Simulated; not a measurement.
Computed with an electronic-structure code, DFT PBE, scalar-relativistic, plane waves, PAW. All cells share a 420 eV cutoff and Γ-centred k meshes spaced about 0.3 Å⁻¹ or finer (0.25 for metals, 2π included). No spin polarisation.

Relaxed forms of Hg₂I:

Cell 1.

```cif
data_structure
_symmetry_space_group_name_H-M 'P-3m1'
_symmetry_Int_Tables_number 164
_cell_length_a 4.4215
_cell_length_b 4.4215
_cell_length_c 5.8313
_cell_angle_alpha 90.000
_cell_angle_beta 90.000
_cell_angle_gamma 120.000
_cell_volume 98.73
loop_
_atom_site_label
_atom_site_type_symbol
_atom_site_symmetry_multiplicity
_atom_site_Wyckoff_symbol
_atom_site_fract_x
_atom_site_fract_y
_atom_site_fract_z
_atom_site_occupancy
Hg1 Hg 2 d 0.33333 0.66667 0.36629 1
I1 I 1 a 0.00000 0.00000 0.00000 1
```

Cell 2.

```cif
data_structure
_symmetry_space_group_name_H-M 'P6/mmm'
_symmetry_Int_Tables_number 191
_cell_length_a 6.1454
_cell_length_b 6.1454
_cell_length_c 11.9543
_cell_angle_alpha 90.000
_cell_angle_beta 90.000
_cell_angle_gamma 120.000
_cell_volume 390.98
loop_
_atom_site_label
_atom_site_type_symbol
_atom_site_symmetry_multiplicity
_atom_site_Wyckoff_symbol
_atom_site_fract_x
_atom_site_fract_y
_atom_site_fract_z
_atom_site_occupancy
Hg1 Hg 2 c 0.33333 0.66667 0.00000 1
Hg2 Hg 2 e 0.00000 0.00000 0.88995 1
I1 I 2 e 0.00000 0.00000 0.66950 1
```

Problem. Order them by Kohn–Sham gap, widest first, and say which is lowest in energy.

Solution. Gaps on the mesh: 1.68 eV for cell 2, none for cell 1. Lowest in energy is cell 1; cell 2 lies 41 meV/atom higher. The widest gap doesn't belong to the lowest form. Counting I atoms around Hg (those within 1.25 times the shortest such distance or 1.15 times the sum of covalent radii; the shortest distance is added where it is long for a bond; a slash parts the counts of unlike sites): cell 1 (P-3m1, 32.9 Å³/atom) has Hg 3 from 3.3 Å; cell 2 (P6/mmm, 65.2 Å³/atom) has Hg 1/6 from 5.3 Å.

Gaps are read on each cell's k mesh and can be smaller between its points; Kohn–Sham gaps at this level usually fall short of measured ones, and a small gap can close altogether. Weakly bound directions are ill-defined at this level, which has no dispersion term (P6/mmm), and this can change margins and order among such cells. These runs have no spin–orbit coupling, which can matter for Hg and I. In P-3m1 an odd number of electrons in the primitive cell allows no gap without spin; a larger cell or a magnetic state could open one. With atoms moved at random, cell 1 came back. Cell 2 had no clear such test and can be a saddle point. Some structure types and database cells were kept out of the candidates from the start, so a known form may be missing.

Wall-clock times, where recorded: PBE cell relaxation (2 runs, 3 to 6 atoms), 60 s to 2.8 min each on one thread; PBE phonon run, 3.7 min on 3 threads. They ran on Arm Neoverse V2. Launch command of the longest: `dft run input.yaml --threads 3 --pin off --max-ram 7680MiB --backend cpu --events-out ev --progress --plain --runs-dir out`. This isn't a like-for-like benchmark. The hosts were shared, and the program was a development build.
